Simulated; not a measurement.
Method: DFT PBE, scalar-relativistic, plane waves, PAW. All cells share a 420 eV cutoff and Γ-centred k meshes spaced at most about 0.3 Å⁻¹ (about 0.25 or finer for metals, 2π included). No spin polarisation in the final relaxations.

All energies are static (0 K, no zero-point motion).

Compare these two cells of CsKMg, each relaxed at this level.

A.

```
K Cs Mg
1.0
     6.00420    0.00000    0.00000
     0.00000    6.00420    0.00000
     0.00000    0.00000   10.66498
K Cs Mg
2 2 2
Cartesian
  3.0021 0.0000 3.9705
  0.0000 3.0021 6.6945
  3.0021 3.0021 0.0000
  0.0000 0.0000 0.0000
  0.0000 3.0021 2.8784
  3.0021 0.0000 7.7866
```

B.

```
K Cs Mg
1.0
     5.99560    0.00000    0.00000
     0.00000    5.99560    0.00000
     0.00000    0.00000   10.73627
K Cs Mg
2 2 2
Direct
  0.50000 0.50000 0.00000
  0.00000 0.00000 0.00000
  0.50000 0.00000 0.64058
  0.00000 0.50000 0.35942
  0.50000 0.00000 0.23825
  0.00000 0.50000 0.76175
```

Question: Which would you expect to be lower, and how large is the difference?

Answer: B is lower, by 65 meV/atom. A has space group P4/nmm (No. 129), 64.1 Å³/atom and no gap on its mesh; B has space group P4/nmm (No. 129), 64.3 Å³/atom and no gap. Counting all near atoms (those within 1.25 times the shortest distance at each site; a plus sign parts nearer from farther groups), A has Cs 8+4, K 1+4, Mg 9 and B has Cs 5+8, K 8+4, Mg 9. Even the lower one lies +0.18 eV/atom against the reference forms of the elements (uncorrected), so neither is stable at this level. Both come from invented guesses.

Cells relaxed within their symmetry can be saddle points.

Timing: of two of the runs behind this (PBE cell relaxation; inputs of 6 atoms), the shorter needed 49 s of wall time and the longer 2.1 min, on one thread of Arm Neoverse V2. Launch command: `dft run input.yaml --threads 1 --pin off --max-ram 2560MiB --backend cpu --events-out ev --progress --plain --runs-dir out`. The hosts were shared with other jobs. The program was a development build.
